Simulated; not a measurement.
Sb2Au from its elements: all-electron against pseudopotential results

```xyz
3
Lattice="0.0000 3.4412 3.4412 3.4412 0.0000 3.4412 3.4412 3.4412 0.0000" Properties=species:S:1:pos:R:3 pbc="T T T"
Sb    1.7206    1.7206    1.7206
Sb    5.1619    5.1619    5.1619
Au    0.0000    0.0000    0.0000
```

The cell comes from a relaxation on PAW files under the same functional, begun from a database entry that needn't be the ground state.

All numbers are PBE results (scalar-relativistic) from the program, with a Γ-centred 9×9×9 k mesh, Fermi–Dirac smearing of 0.05 eV, no spin polarisation. Methods: LAPW: all electrons, basis error target 0.5 meV/atom; PAW: frozen-core files, cutoff 420 eV.

The elements are taken as Au fcc, Sb A7, each relaxed on PAW files under the same functional and computed by the same method as the compound; zero-point and thermal terms are left out.

Spin–orbit coupling is left out, which matters for the heavy atoms. The relaxed volume lies +11 % from the database entry's, so this cell isn't the real material's; missing dispersion or a faulty entry can cause that.

Problem. Give the formation energy by each method, with the residual pressure at this cell and the LAPW gap.

Solution. 

```tsv
method	ΔE(formation) (eV/atom)	P at this cell (GPa)	gap (eV)
LAPW	0.059	-0.03	0.00
PAW	0.058	-0.05	–
```

Problem. Give the LAPW value for one formula unit in kJ/mol.

Solution. 0.059 eV/atom × 3 atoms × 96.485 kJ/(mol·eV) = 17.1 kJ/mol, at zero temperature and without zero-point motion.

Timing: of two timed runs behind this (inputs of 3 atoms), the shorter took 7.8 s of wall time and the longer 60 s, on one thread of Intel Xeon Platinum 8259CL (Skylake/Cascade Lake). Launch command: `dft run input.yaml --threads 1 --pin off --max-ram 3072MiB --backend cpu --events-out ev --progress --plain --runs-dir out`. The hosts were shared with other jobs. The program was a development build.
